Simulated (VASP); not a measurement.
CuS:

```
CELL_PARAMETERS angstrom
3.43555 0.00000 0.00000
-1.71777 2.97527 0.00000
0.00000 0.00000 3.35293
ATOMIC_POSITIONS crystal
Cu 0.00000 0.00000 0.00000
S 0.66667 0.33333 0.50000
```

Measurements of this composition are mostly on another form, of space group No. 194.

Base run:

- Program: VASP 6.6.1
- Functional: r2SCAN
- Potentials or basis: VASP PAW PBE potentials, release 64 (Cu, S)
- Cutoff: 520 eV
- k mesh: 6 × 6 × 6
- Occupations: gaussian, width 0.05 eV
- Spin: collinear spin, ferromagnetic start
- Starting moments: [0.6, 0.0] μB
- Hubbard terms: Cu d U = 7 eV

Its results: pressure -10.0 GPa; site moments Cu +0.07; S +0.15 μB.

Question: The run is repeated on the same cell with these changes: hubbard terms from Cu d U = 7 eV to Cu d U = 5 eV; fixed moment from none to 4 μB. What comes out?

Answer: Pressure 14.6 GPa; site moments Cu +1.29; S +1.29 μB.

Caveats: the PAW data sets were made with another functional, which shifts forces and pressure a little; the moment is held away from its start (some runs); the total moment is fixed, so each spin has its own Fermi level (some runs); a cell with one magnetic atom can't hold antiferromagnetic order, which such compounds often take (some runs).

Timing: of two timed runs behind this (r2SCAN+U single point; inputs of 2 atoms), the shorter took 71 s of wall time and the longer 2.5 min, on one MPI rank of Intel Xeon 6975P-C (Granite Rapids). Launch command: `mpirun -np 1 vasp_std > vasp.out`. The hosts were shared with other jobs, which can slow a run.
